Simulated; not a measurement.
Level of theory: DFT PBE, scalar-relativistic, plane waves, PAW. All cells share a 420 eV cutoff and Γ-centred k meshes spaced at most about 0.3 Å⁻¹ (about 0.25 or finer for metals, 2π included). No spin polarisation in the final relaxations.

These are static total energies at zero pressure. All come from trial cells, and lower structures may exist.

Task: These unrelaxed guesses for GaCl₃ are each relaxed within their symmetry. Order them by the energy at which they end, lowest first.
A.

```cif
data_structure
_symmetry_space_group_name_H-M 'Im-3m'
_symmetry_Int_Tables_number 229
_cell_length_a 6.3222
_cell_length_b 6.3222
_cell_length_c 6.3222
_cell_angle_alpha 90.000
_cell_angle_beta 90.000
_cell_angle_gamma 90.000
_cell_volume 252.70
loop_
_atom_site_label
_atom_site_type_symbol
_atom_site_symmetry_multiplicity
_atom_site_Wyckoff_symbol
_atom_site_fract_x
_atom_site_fract_y
_atom_site_fract_z
_atom_site_occupancy
Ga1 Ga 2 a 0.00000 0.00000 0.00000 1
Cl1 Cl 6 b 0.50000 0.00000 0.00000 1
```

B.

```cif
data_structure
_symmetry_space_group_name_H-M 'P4/mmm'
_symmetry_Int_Tables_number 123
_cell_length_a 4.5810
_cell_length_b 4.5810
_cell_length_c 7.1998
_cell_angle_alpha 90.000
_cell_angle_beta 90.000
_cell_angle_gamma 90.000
_cell_volume 151.09
loop_
_atom_site_label
_atom_site_type_symbol
_atom_site_symmetry_multiplicity
_atom_site_Wyckoff_symbol
_atom_site_fract_x
_atom_site_fract_y
_atom_site_fract_z
_atom_site_occupancy
Ga1 Ga 1 c 0.50000 0.50000 0.00000 1
Cl1 Cl 2 e 0.00000 0.50000 0.50000 1
Cl2 Cl 1 b 0.00000 0.00000 0.50000 1
```

Result: B (ends in P4/mmm, 0 meV/atom), A (ends in Im-3m, 121 meV/atom).

Weakly bound directions are ill-defined at this level, which has no dispersion term (P4/mmm), and this can change margins and order among such cells. A magnetic state wasn't ruled out in cells without spin, among them Im-3m. Cells relaxed within their symmetry can be saddle points. The part of the Crystallography Open Database at hand lists GaCl3 in space group No. 12, which no cell shown has. Some types were kept out of the candidates beforehand, so the set may lack a known form.

Time and hardware: of two of the runs behind this (PBE cell relaxation; inputs of 4 atoms), the shorter needed 29 s of wall time and the longer 30 s, on one thread of AMD EPYC 9R45 (Zen 5) or Arm Neoverse V2. Launch command: `dft run input.yaml --threads 1 --pin off --max-ram 2048MiB --backend cpu --events-out ev --progress --plain --runs-dir out`. The hosts were shared, and the program was a development build.
